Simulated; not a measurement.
**Structures of Ca3C: which is lowest?**

Plane-wave DFT with scalar-relativistic PAW potentials, cutoff 420 eV, Γ-centred meshes chosen by cell and gap, Gaussian smearing with energies taken to zero width. Every cell was relaxed (cell and atoms) in a run of its own, within the symmetry of its start. Functional: PBE.

Relaxed structures (starts from databases or built by putting these elements on another compound's sites):
A. R-3c, 8 atoms in the computed cell, a = 6.646 Å, c = 18.015 Å; sites (symmetry × multiplicity) Ca .2 × 18, C -3. × 6; start: built
B. P6/mmm, 4 atoms in the computed cell, a = 4.837 Å, c = 5.130 Å; sites (symmetry × multiplicity) Ca -6m2 × 2 + 6/mmm × 1, C 6/mmm × 1; start: built

**Question.** Rank them by energy. Could pressure change the order?

**Answer.**
```csv
structure,group,E − E(lowest) (meV/atom),V (Å³/atom),gap on mesh (eV)
A,R-3c,0.0,28.72,0.00
B,P6/mmm,323,25.99,0.00
```

A is lowest, 323 meV/atom under B. B is denser by 2.73 Å³/atom, so pressure favours it: ΔE/ΔV, with ΔE in eV and 1 eV/Å³ = 160.2 GPa, gives about 19 GPa for equal enthalpy if both cells were rigid; at such pressures compression changes ΔV much, so this is a scale only. Other structures may lie lower than all of these, and vibrations aren't counted.

Time and hardware: of two timed runs behind this (PBE cell relaxation; inputs of 4 to 8 atoms), the shorter took 35 s of wall time and the longer 60 s, on one thread of Intel Xeon Platinum 8488C (Sapphire Rapids). The hosts were shared with other jobs. The program was a development build.
